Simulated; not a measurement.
All numbers below come from an electronic-structure code, DFT PBE, scalar-relativistic, plane waves, PAW. Settings: cutoff 420 eV, Γ-centred meshes spaced at most about 0.3 Å⁻¹, and about 0.25 Å⁻¹ or finer for metals (2π included), Gaussian smearing. No spin polarisation in the final relaxations.

All energies are static (0 K, no zero-point motion). All come from trial cells, and lower structures may exist.

Task: Order these relaxed structures of Ca₂SnN by energy, lowest first, with the energy over the lowest of them.
A.

Space group I4/mmm (No. 139). a = 4.659 Å, b = 4.659 Å, c = 8.211 Å, α = 90.00°, β = 90.00°, γ = 90.00°
```
atom  site  symmetry       x       y       z
  Ca    4d      -4m2  0.0000  0.5000  0.2500
  Sn    2a     4/mmm  0.0000  0.0000  0.0000
   N    2b     4/mmm  0.5000  0.5000  0.0000
```

B.

Space group P3m1 (No. 156). a = 3.755 Å, b = 3.755 Å, c = 8.545 Å, α = 90.00°, β = 90.00°, γ = 120.00°
| atom | site | symmetry | x | y | z |
| --- | --- | --- | --- | --- | --- |
| Ca | 1c | 3m. | 0.6667 | 0.3333 | 0.9250 |
| Ca | 1b | 3m. | 0.3333 | 0.6667 | 0.2705 |
| Sn | 1a | 3m. | 0.0000 | 0.0000 | 0.5737 |
| N | 1b | 3m. | 0.3333 | 0.6667 | 0.0231 |

C.

Space group P4/mmm (No. 123). a = 4.908 Å, b = 4.908 Å, c = 3.744 Å, α = 90.00°, β = 90.00°, γ = 90.00°
```json
{"atom": "Ca", "site": "2e", "symmetry": "mmm.", "x": "0.0000", "y": "0.5000", "z": "0.5000"}
{"atom": "Sn", "site": "1c", "symmetry": "4/mmm", "x": "0.5000", "y": "0.5000", "z": "0.0000"}
{"atom": "N", "site": "1a", "symmetry": "4/mmm", "x": "0.0000", "y": "0.0000", "z": "0.0000"}
```

D.

Space group P4/mmm (No. 123). a = 3.119 Å, b = 3.119 Å, c = 8.234 Å, α = 90.00°, β = 90.00°, γ = 90.00°
```json
{"atom": "Ca", "site": "2h", "symmetry": "4mm", "x": "0.5000", "y": "0.5000", "z": "0.8386"}
{"atom": "Sn", "site": "1b", "symmetry": "4/mmm", "x": "0.0000", "y": "0.0000", "z": "0.5000"}
{"atom": "N", "site": "1a", "symmetry": "4/mmm", "x": "0.0000", "y": "0.0000", "z": "0.0000"}
```

Result: D (0 meV/atom), B (166 meV/atom), C (666 meV/atom), A (696 meV/atom). Forms: D P4/mmm; B P3m1; C P4/mmm; A I4/mmm. Counting Ca or Sn atoms around N (for each partner element, those within 1.25 times its shortest distance or 1.15 times the sum of covalent radii, where it is the nearest in units of that sum or under 1.3; the shortest distance is added where it exceeds 1.18 times the sum of covalent radii): D has N 8; B has N 4; C has N 8 from 3.1 Å; A has N 8 from 3.1 Å.

In P4/mmm at 20.0 Å³/atom, P3m1, P4/mmm at 22.5 Å³/atom, I4/mmm an odd number of electrons in the primitive cell allows no gap without spin; a larger cell or a magnetic state could open one. A magnetic state wasn't ruled out in cells without spin, among them P4/mmm at 20.0 Å³/atom, P3m1. Cells relaxed within their symmetry can be saddle points. Some candidate types were left out of the draw beforehand, so a known form may be missing.

Run times: 4 of the runs behind this (PBE cell relaxation; inputs of 4 atoms) took 65 to 90 s of wall time each, on one thread of AMD EPYC 7B13 (Zen 3). Launch command: `dft run input.yaml --threads 1 --pin off --max-ram 2560MiB --backend cpu --events-out ev --progress --plain --runs-dir out`. The hosts were shared, so the times are rough. The program was a development build.
